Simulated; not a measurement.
An ordered 4-atom cell of TlBiSe₂ on the rocksalt lattice (R-3m), relaxed with r2SCAN: space group R-3m (No. 166), trigonal; conventional cell a = 4.278 Å, c = 22.816 Å, 30.14 Å³ an atom. Tl is surrounded by 6 Se at 3.28 Å; Bi is surrounded by 6 Se at 2.97 Å; Se is surrounded by 3 Bi at 2.97 Å and 3 Tl at 3.28 Å. The primitive cell holds 4 atoms in 120.56 Å³. Spin-unpolarised throughout. Whether this structure exists isn't addressed.

Computed values: PBE gives a gap of 0.21 eV and PBE0 (25 % exact exchange) 1.09 eV; one over PBE's mean ε∞ is 0.053. HSE06 (6×6×6) gives a least gap of 0.58 eV, direct.

(1) What is the density?

(2) Taking the gap as linear in the share of unscreened exchange, estimate the gap of the hybrid whose share is 1/ε∞.

(3) At what wavelength does absorption set in by HSE06, excitons left aside?

Results:

(1) The cell holds 1 Tl, 1 Bi, 2 Se: M = 1×204.380 + 1×208.980 + 2×78.971 = 571.30 u in V = 120.56 Å³. ρ = 1.66054 × M/V = 1.66054 × 571.30/120.56 = 7.869 g/cm³, for the static r2SCAN lattice.

(2) The slope is (1.09 − 0.21)/0.25 = 3.52 eV per unit share, so E_g ≈ 0.21 + 3.52 × 0.053 = 0.40 eV. The run with that share gives 0.38 eV (6×6×6 mesh), -0.02 eV from the straight line.

(3) λ = 1239.84 eV nm/E: 2138 nm for the least gap. That lies in the infrared.

Spin-orbit coupling is left out; in compounds of Pb, Bi, Tl or Hg it can lower a gap by up to about 1 eV, split its edges or invert the bands.

Cost: 8 timed runs behind this (inputs of 4 atoms) took 6.7 s to 7.5 min of wall time each (median 1.7 min), on 4 threads of Arm Neoverse V1. Among them: PBE band structure, 6.7 s; r2SCAN relaxation, 25 s; PBE relaxation, 35 s; HSE06 single point, 5.2 min; PBE0 single point, 5.3 min. The times give a sense of scale, and aren't a controlled comparison. The hosts were shared, so the times are rough. The program was a development build.
